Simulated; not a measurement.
Two states of NiPdO2

```
Pd Ni O
1.0
     1.46860    2.41072   -0.02115
    -1.47202    2.41270    0.07000
    -0.18981   -1.54872    5.88505
Pd Ni O
1 1 2
Cartesian
  1.2600 2.6592 0.1557
  -0.2035 1.7306 3.0623
  -0.0739 -0.0463 1.9499
  -0.0290 3.1898 3.8609
```

Level: r2SCAN, with U = 7.55 eV and J = 0.61 eV on Ni d, U = 1.72 eV and J = 0.74 eV on Pd d (all-electron-ortho-atomic projectors); 500 eV; 7×7×3 (shifted by 0.5, 0, 0.5 steps) mesh; fermi-dirac occupations (width 0.1 eV); the program, fixed geometry.

State A: Ni2 up (collinear spin). State B: no moments (no spin polarisation).

**Question.** Which state is lower, and how do they differ?

**Answer.** State A is lower by 386.0 meV an atom at zero smearing; in free energy at this smearing B lies +384.9 meV an atom from A.

```
state  free energy (meV/atom)  largest moment in a small sphere (μB)  net moment (μB/cell)  gap on mesh (eV)  pressure (GPa)  largest force (eV/Å)
    A                     0.0                                   1.39                  1.06             metal            32.4                  7.68
    B                   384.9                                   0.00                  0.00             metal            21.0                  6.42
```

Origin: a cell with some sites substituted, so it need not be a known compound. Caveats: another magnetic order, which this cell may not hold, can open a gap; the k mesh is coarse if the cell is a metal; atoms or cell far from equilibrium.

Run times: of two timed runs behind this (inputs of 4 atoms), the shorter took 42 s of wall time and the longer 58 s, on one thread (processor not recorded). The program was a development build.
